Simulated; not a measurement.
# Si3NiPt2: stable or not

The structure comes from a generated guess, relaxed at this level; another structure or a mixture of phases may lie lower.

Theory: DFT PBE, scalar-relativistic, plane waves, PAW. Plane waves to 420 eV, a 12×4×8 mesh through Γ for the 12-atom cell and 0.10 eV Gaussian smearing; no spin polarisation.

Space group Pmmn:1 (No. 59). a = 3.383 Å, b = 9.972 Å, c = 4.927 Å, α = 90.00°, β = 90.00°, γ = 90.00°
```
atom  site  symmetry       x       y       z
  Si    4e       m.. 0.5000  0.1570  0.1693
  Si    2a       mm2  0.5000  0.5000  0.1477
  Ni    2a       mm2  0.5000  0.5000  0.6686
  Pt    4e       m.. 0.5000  0.1659  0.6745
```

The zero of energy is the elements' standard structures at the same level; no fitted shifts are applied.

Question: These tests were run: energy against the elements; random kick, then relaxation without symmetry; phonons at Γ. What do they show?

Answer:

```csv
test,result
energy against the elements,−0.52 eV/atom
"random kick, then relaxation without symmetry",returns
phonons at Γ,lowest optical mode 68 cm⁻¹
```

It fails none of these tests. Other phases of the system weren't compared here, so this isn't yet thermodynamic stability. Phonons away from Γ weren't computed.

Spin–orbit coupling, which can matter for Pt, is left out. Trial moments died out on the coarse mesh, so the last step has no spin; another magnetic start might hold. The kick test ran on a coarse mesh. The run for the phonons used a 12×4×8 k mesh and Fermi–Dirac smearing of 0.15 eV.

Wall time of the runs, where recorded: PBE single point (12 atoms), 59 s; PBE cell relaxation (2 runs, 12 atoms), 4.6 to 4.8 min each; PBE phonon run, 23 min. They ran on 4 threads of Intel Xeon at 2.5 GHz (Skylake/Cascade Lake). Launch command: `dft run input.yaml --threads 4 --pin off --max-ram 8192MiB --backend cpu --events-out ev --progress --plain --runs-dir out`. Each time covers all that its run computed. The hosts were shared, so the times are rough. The program was a development build.
